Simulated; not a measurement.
Start of a relaxation of Al2Pt:

```xyz
3
Lattice="-1.5889 1.5889 3.8842 1.5889 -1.5889 3.8842 1.5889 1.5889 -3.8842" Properties=species:S:1:pos:R:3 pbc="T T T"
Al    0.0000    0.0000    5.1474
Al    0.0000    0.0000    2.6209
Pt    0.0000    0.0000    0.0000
```

All numbers below come from DFT PBE, scalar-relativistic, plane waves, PAW. Cutoff 420 eV, Gaussian smearing, Γ-centred meshes. Cell and atoms relax first on a coarse mesh, the cell is then made exact in the group found at 0.06 to 0.08 Å, and last on a converged mesh; the steps can't lower the symmetry of their start. No spin polarisation.

A guess keeps its type if space group and coordination stay and the shape of the cell changes little (axis ratios within about 15 %, angles within 6°); the volume may change.

Question: Will the relaxed cell still be of the starting type?

Answer: It keeps its type. The symmetry stays I4/mmm (No. 139). The volume per atom grows by 17.4 %, from 13.1 to 15.3 Å³. The shortest distance goes from 2.53 Å (Al–Al) to 2.57 Å (Al–Al). The ratio c/a of the conventional cell changes by a factor of 0.95. Counting neighbours within 15 % of an atom's shortest distance, the start has Al 10, Pt 10 and the end Al 10, Pt 10.

The zero of energy is the elements' standard structures at the same level; no fitted shifts are applied.

Question: At what energy does it end?

Answer: −0.71 eV/atom.

The last run used a 14×14×14 mesh for its 3-atom cell and Gaussian smearing of 0.10 eV. Spin–orbit coupling, which can matter for Pt, is left out. A structure relaxed within its symmetry needn't be a true minimum. Another cell of the same search, in Fm-3m, lies 172 meV/atom lower, so this cell isn't the stable form at this level.

Timing: 3 of the runs behind this (PBE cell relaxation; inputs of 3 atoms) took 3.5 to 15 s of wall time each, on one thread of AMD EPYC 9R45 (Zen 5). Launch command: `dft run input.yaml --threads 1 --pin off --max-ram 2560MiB --backend cpu --events-out ev --progress --plain --runs-dir out`. The hosts were shared with other jobs. The program was a development build.
